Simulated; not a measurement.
**La on a Tl site + Tl on a La site in La3Tl**

All numbers are calculated (PBEsol, no spin polarisation, no spin-orbit coupling; PAW set soft_2, 420 eV, k-mesh 2×2×2 shifted by half a step), not measured.

The relaxed host crystal (Kohn–Sham gap 0.07 eV on this mesh):

```
La Tl
1.0
     4.96763    0.00000    0.00000
     0.00000    4.96763    0.00000
     0.00000    0.00000    4.96763
La Tl
3 1
Direct
  0.00000 0.50000 0.50000
  0.50000 0.50000 0.00000
  0.50000 0.00000 0.50000
  0.00000 0.00000 0.00000
```

Supercell of 32 atoms, rows of the matrix [[0,0,-2],[0,2,0],[2,0,0]] times the cell vectors; La on a Tl site at (0.000, 0.000, 0.000); Tl on a La site at (0.000, 0.500, -0.500) in fractions of the cell above. Atoms are relaxed at the host's cell, from a start shaken by 0.03 Å near the defect.

Distances from the La atom (Å), by shell of the perfect crystal:

```
shell  perfect crystal    relaxed, charge 0
 2 La             3.51                 3.58
 1 Tl             3.51                 3.67
 9 La             3.51  3.48 (3.30 to 3.59)
```

```tsv
charge	gap of the cell on the mesh (eV)
0	0.02
```

Formation energy of the neutral defect: 0.87 eV; no atoms are exchanged with the outside, so it hangs on no chemical potential.

Caveats: small supercell, so energies and levels can be off by tenths of an eV; one random start near the defect, so other minima are possible.

Wall time of the runs, where recorded: PBEsol single point (32 atoms), 2.9 s; PBEsol cell relaxation (4 atoms), 3 s; PBEsol relaxation (32 atoms), 94 s. They ran on 8 threads of Intel Xeon 6975P-C (Granite Rapids). Launch command: `dft run input.yaml --threads 8 --pin off --max-ram 14336MiB --backend cpu --events-out ev --progress --plain --runs-dir out`. This isn't a like-for-like benchmark. The machines were shared, and the program was a development build.
